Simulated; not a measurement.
# ReO3-type ScF3

Level of theory: DFT, PBE with spin–orbit coupling, two-component spinors; plane waves to 420 eV with PAW datasets, Γ-centred 6×6×6 mesh, 0.05 eV Gaussian smearing; PAW files: the program's generated set soft_2.

```xyz
4
Lattice="4.0631 0.0000 0.0000 0.0000 4.0631 0.0000 0.0000 0.0000 4.0631" Properties=species:S:1:pos:R:3 pbc="T T T"
Sc    0.0000    0.0000    0.0000
F     2.0315    0.0000    0.0000
F     0.0000    0.0000    2.0315
F     0.0000    2.0315    0.0000
```

The start was a prototype's sites filled with these elements; the Crystallography Open Database holds the compound in this structure. The ideal cubic cell shuts out tilts of the octahedra, which such structures often take.

The run above is the reference. The same cell was run again with other input settings; several of them aren't fit for production, so the rows show the settings' effect and aren't properties of the material.

| keys changed | outcome | ΔE (meV/atom) | P (GPa) | gap on the mesh (eV) | cell moment (μB) | largest force component (eV/Å) | SCF iterations | rough core-seconds | new warnings |
| --- | --- | --- | --- | --- | --- | --- | --- | --- | --- |
| none (reference) | converged | 0.0 | 0.0 | 6.13 | 0.00 (no moment typed) | 0.000 | – | – | – |
| kpoints.mp_grid.shift: [0.5, 0.5, 0.5]; hamiltonian.xc: "pbe" → "r2scan" | converged | – | -2.3 | 6.98 | 0.00 (no moment typed) | 0.000 | 9 | 28 | cutoff below recommended |
| basis.ecutwfc: 420 → "700 eV"; basis.ecutrho_ratio: 4 → 6 | converged | -4.2 | 0.0 | 6.13 | 0.00 (no moment typed) | 0.000 | 9 | 27 | – |
| kpoints.mp_grid.grid: [6, 6, 6] → [3, 3, 3] | converged | 3.2 | 0.1 | 6.26 | 0.00 (no moment typed) | 0.000 | 9 | 5 | – |
| basis.ecutrho_ratio: 4 → 12; scf.mixing.preconditioner: "local_kerker"; basis.xc_grid: 4 | converged | 0.0 | 0.0 | 6.13 | 0.00 (no moment typed) | 0.000 | 8 | 24 | – |
| scf.lower_state_search: "off" | converged | 0.0 | 0.0 | 6.13 | 0.00 (no moment typed) | 0.000 | 9 | 24 | – |

These changes also left energy (to 0.1 meV/atom), pressure, gap, moment and forces as in the reference: basis.xc_grid: 3; scf.mixing.preconditioner: "ldos".

ΔE is the energy with the smearing extrapolated to zero. It is left out where the change alters the Hamiltonian or the spin treatment. The varied runs start from atomic densities (corrected by the program's trained start where that serves), with the default search for lower states unless a row changes it.

Q: What happens with these changes: hamiltonian.hubbard: {"sites": [{"species": "Sc", "l": "d", "u_eff": 8.0}], "double_counting": "amf"}; basis.ecutwfc: 420 → "400 eV"; crystal.symmetry: {"detect": false}?

A: outcome converged, P (GPa) -0.2, gap on the mesh (eV) 6.43, cell moment (μB) 0.00 (no moment typed), largest force component (eV/Å) 0.000, SCF iterations 10, rough core-seconds 140, new warnings cutoff below recommended; spinors keep time reversal.

Q: What happens with these changes: basis.ecutwfc: 420 → "800 eV"; kpoints.mp_grid.grid: [6, 6, 6] → [8, 8, 8]; basis.ecutrho_ratio: 4 → 12?

A: outcome converged, ΔE (meV/atom) -4.5, P (GPa) 0.0, gap on the mesh (eV) 6.13, cell moment (μB) 0.00 (no moment typed), largest force component (eV/Å) 0.000, SCF iterations 9, rough core-seconds 140.

1 further run (cut off, refused for memory, with changed atoms or starts, or in doubt) is left out.

Of the reference: Kohn–Sham gaps of semilocal functionals lie under measured ones, often by a third or more. The relaxed cell is 4 % larger in volume than the cell of this structure in the Crystallography Open Database (16.15 Å³/atom, 2014).

Hardware for the timed runs behind this: 4 threads of Arm Neoverse N1. The hosts were shared with other jobs. The program was a development build.
